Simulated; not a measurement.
The calculation used DFT PBE, scalar-relativistic, plane waves, PAW. Several structures of YZr3 were relaxed, and the powder pattern of one of them was computed from 10° to 70° in 2θ (λ = 1.5406 Å; lines under 1 % are left out).

Cu Kα1 powder pattern (kinematic, no thermal factors).
```json
{"2θ (°)": "27.28", "relative intensity": "2"}
{"2θ (°)": "33.33", "relative intensity": "100"}
{"2θ (°)": "36.66", "relative intensity": "17"}
{"2θ (°)": "39.31", "relative intensity": "3"}
{"2θ (°)": "39.65", "relative intensity": "32"}
{"2θ (°)": "46.29", "relative intensity": "1"}
{"2θ (°)": "48.79", "relative intensity": "2"}
{"2θ (°)": "54.83", "relative intensity": "3"}
{"2θ (°)": "55.09", "relative intensity": "20"}
{"2θ (°)": "57.31", "relative intensity": "11"}
{"2θ (°)": "62.55", "relative intensity": "2"}
{"2θ (°)": "63.89", "relative intensity": "10"}
{"2θ (°)": "67.94", "relative intensity": "25"}
{"2θ (°)": "69.98", "relative intensity": "10"}
```

**Question.** Which structure gives it?
A. Space group Pm-3n (No. 223), cubic, a = 5.817 Å. Around Y lie 12 Zr at 3.25 Å; Zr has 2 Zr at 2.91 Å, 4 Y at 3.25 Å and 8 Zr at 3.56 Å.
B. Space group P4/mmm (No. 123), tetragonal, a = 3.212 Å, c = 9.799 Å. Around Y lie 4 Y at 3.21 Å and 8 Zr at 3.51 Å; around Zr on a site of symmetry 4mm lie 8 Zr at 3.18–3.21 Å and 4 Y at 3.51 Å; around Zr on a site of symmetry 4/mmm lie 12 Zr at 3.18–3.21 Å.
C. Space group P6_3/mmc (No. 194), hexagonal, a = 6.670 Å, c = 5.236 Å. Y is surrounded by 12 Zr at 3.29–3.34 Å; Zr is surrounded by 6 Zr at 3.21 Å, 4 Y at 3.29–3.34 Å and 2 Zr at 3.46 Å.

**Answer.** B. Its strongest line, at 2θ = 33.33°, has d = λ/(2 sin θ) = 2.686 Å and is the (1 0 2) reflection of the conventional P4/mmm cell with a = 3.212 Å, c = 9.799 Å. The others have their strongest lines at 34.4° (A); 35.5° (C).

The cells needn't be stable.
